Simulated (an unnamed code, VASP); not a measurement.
## One calculation of AlGaAs2, two programs

```
CELL_PARAMETERS angstrom
4.05840 0.00000 0.00000
0.00000 4.05840 0.00000
0.00000 0.00000 5.73349
ATOMIC_POSITIONS crystal
Al 0.50000 0.50000 0.50000
Ga 0.00000 0.00000 0.00000
As 0.50000 0.00000 0.25171
As 0.00000 0.50000 0.74829
```

Alike in both runs: functional PBE; k mesh 8 × 8 × 6; occupations gaussian, width 0.02 eV; no spin polarisation.

The unnamed code relaxed the structure, and its values are those at the end. VASP's run is a single point on that final structure, the one shown.

```csv
,VASP,unnamed code
version,VASP 6.6.1,unnamed code
potentials or method,"VASP PAW PBE potentials, release 64 (Al, Ga_d, As)","scalar-relativistic, plane waves, PAW"
plane-wave cutoff (eV),520,420
valence electrons in the cell,26,46
```

VASP gave:

```
gap on the k mesh at the Fermi level (eV) : 0.86
least direct gap on the mesh (eV)         : 0.86
pressure (GPa)                            : 0.2
rms of the force components (eV/Å)        : 0.002
```

Which values does the unnamed code return?

gap on the k mesh at the Fermi level (eV): 0.86; least direct gap on the mesh (eV): 0.86; pressure (GPa): 0.0; rms of the force components (eV/Å): 0.004.

The two sets of potentials don't hold the same shells in valence.

A k mesh can miss the band edges.

Run times:

- unnamed code: 31 s of wall time on 1 thread of an Intel Xeon Platinum 8259CL (Skylake/Cascade Lake), started by `dft run input.yaml --threads 1 --pin off --max-ram 3072MiB --backend cpu --events-out ev --progress --plain --runs-dir out`.

Each run was timed once on a host shared with other jobs, which can slow it. The unnamed code's time covers its whole relaxation, of 2 steps. The unnamed code was a development build.
